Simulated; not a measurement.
## Sn started on an In site and Sn started on an In site, 10.18 Å apart on the ideal sites in zincblende InP, 64 atoms, charge 0

All numbers come from an electronic-structure code (PAW, plane waves, no spin–orbit coupling) at the single k point (¼, ¼, ¼) without its symmetry partners. The atoms were relaxed with PBEsol in a fixed cell; other functionals are single points on those atoms unless said otherwise. The valence top and gap of the host come from its small cell on a dense mesh, with the band extrema sought between the mesh points, lined up by the mean potential, PBEsol gap 0.57 eV, r²SCAN gap 1.11 eV.

Relaxed structure:

```
Sn In P
1.0
    11.75602    0.00000    0.00000
     0.00000   11.75602    0.00000
     0.00000    0.00000   11.75602
Sn In P
2 30 32
Direct
  0.99864 0.99922 0.99884
  0.49790 0.49869 0.49836
  0.99896 0.99957 0.49960
  0.99899 0.49982 0.99938
  0.99922 0.49979 0.49954
  0.49923 0.99957 0.99935
  0.49915 0.99988 0.49954
  0.49909 0.49976 0.99966
  0.24989 0.25048 0.99872
  0.24950 0.25018 0.49951
  0.25087 0.74921 0.00214
  0.24840 0.75170 0.50208
  0.74861 0.25152 0.00206
  0.75110 0.24903 0.50203
  0.74951 0.75008 0.99911
  0.74970 0.75036 0.49854
  0.24991 0.99885 0.25033
  0.25086 0.00231 0.74904
  0.24957 0.49978 0.25001
  0.24835 0.50228 0.75150
  0.74866 0.00232 0.25128
  0.74946 0.99936 0.74982
  0.75112 0.50223 0.24879
  0.74969 0.49881 0.75010
  0.99832 0.25047 0.25030
  0.00168 0.25150 0.74898
  0.00174 0.74918 0.25128
  0.99874 0.75012 0.74989
  0.49912 0.25014 0.24993
  0.50162 0.24904 0.75148
  0.50166 0.75173 0.24887
  0.49814 0.75035 0.75015
  0.12483 0.12545 0.12521
  0.12476 0.12538 0.62435
  0.12477 0.62459 0.12507
  0.12407 0.62548 0.62519
  0.62400 0.12541 0.12513
  0.62486 0.12474 0.62524
  0.62487 0.62554 0.12445
  0.62445 0.62510 0.62476
  0.37459 0.37524 0.12547
  0.37428 0.37489 0.62848
  0.37529 0.87597 0.12549
  0.37516 0.87602 0.62554
  0.87530 0.37589 0.12557
  0.87537 0.37578 0.62560
  0.87442 0.87503 0.12778
  0.87442 0.87504 0.62527
  0.37456 0.12577 0.37493
  0.37528 0.12582 0.87566
  0.37421 0.62879 0.37456
  0.37516 0.62584 0.87569
  0.87525 0.12585 0.37565
  0.87433 0.12809 0.87475
  0.87533 0.62590 0.37546
  0.87440 0.62552 0.87474
  0.12506 0.37523 0.37492
  0.12520 0.37585 0.87566
  0.12515 0.87595 0.37562
  0.12751 0.87491 0.87469
  0.62807 0.37495 0.37469
  0.62522 0.37579 0.87576
  0.62521 0.87605 0.37545
  0.62495 0.87503 0.87475
```

Chemical potentials μ are those of reference phases of the elements at zero temperature by the same functional (the usual solids, diamond for C, grey Sn, and the molecules H2, N2, O2, F2, Cl2, Br2 and S8).

```tsv
functional	E(defect) − E(host) − Σ nμ + q·E_VBM (eV)	monopole (eV)	alignment (eV)	formation energy at E_F = VBM (eV)	moment (μB)	wall time, shared host
PBEsol	2.17	0.00	0.00	2.17	0 (no spin)	9.5 s on NVIDIA GB300 (relaxation)
r²SCAN	3.23	0.00	0.00	3.23	0 (no spin)	7.9 s on NVIDIA GB300
```

The charge may sit partly in a band of the host, at the cell's one k point and not at the band edge; then the formation energy is too high and the charge correction doesn't apply as it stands.

The runs had no spin polarisation though PBEsol leaves holes or close levels at the Fermi level; a state of higher spin may be lower.

All elements are taken at their own reference at once; growth conditions shift these energies, within the limits that competing phases set.

One k point and a cell of this size can leave errors of several tenths of an eV in such numbers.
